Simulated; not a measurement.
# Formation energy of zincblende-structured LaP

Computed with an electronic-structure code (plane waves, PAW, 420 eV cutoff): PBE, scalar-relativistic, no spin polarisation, Γ-centred 10×10×10 mesh, 0.05 eV Gaussian smearing. The datasets are the program's generated set soft_2.

This is a trial structure; measured cells of the compound in the Crystallography Open Database are in space group Fm-3m (rock salt).

Symmetry: F-43m, No. 216, cubic system. The conventional cell has a = 6.628 Å, b = 6.628 Å, c = 6.628 Å, α = 90.00°, β = 90.00°, γ = 90.00°. La (site symmetry -43m) has 4 P at 2.87 Å as nearest neighbours. P (site symmetry -43m) is surrounded by 4 La at 2.87 Å. (Shells end 15 % past the nearest neighbour.)

The elements were computed in their standard states with the same datasets, cutoff and functional. Absolute energies hang on the potentials; compare differences alone.

Energy of the relaxed cell (2 atoms, smearing extrapolated to zero): -7008.040 eV. Elements, in eV/atom: La -6250.096, P -755.674.

Task: What is the formation energy?

Result: [-7008.040 − (1 × -6250.096 + 1 × -755.674)] / 2 = -1.13 eV/atom, or -109 kJ per mole of atoms.

The value is for 0 K, without zero-point energy. A negative value shows stability against the elements alone, not against other compounds or structures.

Bader charges against formal ones: La +1.62 (+3), P −1.62 (−3). The cations give up 54 % of the formal charge; Bader charges stay under formal ones because the anions' density reaches into the cations' basins, the more so the higher the formal charge and the softer the anion.

Formal charges La³⁺, P³⁻ balance and leave closed shells on every ion, so a band insulator is expected, and the gap is 1.53 eV.

Kohn–Sham gaps of semilocal functionals lie under measured ones, often by a third or more. For elements this heavy, spin–orbit coupling would shift levels and gaps; it isn't included here.

Timing: the PBE single point behind this (2 atoms in its input) needed 15 s (wall time) on 2 threads of Arm Neoverse V2, with a peak memory of 0.4 GiB. The command was `dft run input.yaml --threads 2 --pin off --max-ram 2662MiB --backend cpu --events-out ev --progress --plain --runs-dir out`. The host was shared with other jobs. The program was a development build.
